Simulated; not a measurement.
# What DFT gives for Ti4Pd

```
CELL_PARAMETERS angstrom
-1.53618 1.52311 4.96955
3.07332 0.00314 -0.00067
0.00628 6.13824 -0.01215
ATOMIC_POSITIONS crystal
Pd 0.98952 0.97910 0.50560
Ti 0.72488 0.37174 0.29295
Ti 0.72727 0.42699 0.82273
Ti 0.39529 0.70715 0.16058
Ti 0.32211 0.58689 0.67077
```

Single point with r2SCAN, with U_eff = 2.02 eV on Pd d, U_eff = 2.97 eV on Ti d (all-electron-ortho-atomic projectors), spin-orbit coupling. Cutoff 500 eV, PAW datasets, 4×6×3 (shifted by 0, 0, 0.5 steps) k mesh, fermi-dirac filling (width 0.1 eV).

Magnetic state (reached from a saved solution, and it need not be the lowest): Ti2 along (0.00, 1.00, 0.00), Ti3 along (0.00, -1.00, 0.00), Ti4 along (0.00, 1.00, 0.00), Ti5 along (0.00, -1.00, 0.00).

**Question.** Which element gives electrons and which takes them?

**Answer.** Bader charges in e: Ti +0.17 to +0.68, Pd -1.80. In the mean Ti gives up most and Pd takes most.

**Question.** Is there a gap?

**Answer.** It is a metal, with about 2.3 states/eV a cell as the mean within 0.25 eV of the Fermi level, mostly Ti d (70 %).

**Question.** What does the stress say?

**Answer.** The pressure is 14.9 GPa (compression positive), so with the atoms held at these fractions the cell would first expand; the forces are large, so a full relaxation may end otherwise. The principal stresses 12.6, 15.5, 16.6 GPa differ, so its shape would change too.

**Question.** How large are the moments?

**Answer.** Ti2 1.94, Ti3 1.49, Ti4 2.00, Ti5 1.96 μB of spin moment in Bader basins; net size 0.46 μB a cell.

**Question.** Which atom feels the largest force, and which way?

**Answer.** The largest is on Ti4: 2.90 eV/Å, components (0.27, -0.01, -2.89). It makes 133° with the line to a nearest neighbour, Ti2 at 2.60 Å.

Origin: a cell with a point defect, so it need not be a known compound. Caveats: the k mesh is coarse if the cell is a metal; atoms or cell far from equilibrium.

Run time: the run behind this (5 atoms in its input) took 10 min (wall time) on 2 threads (processor not recorded). The program was a development build.
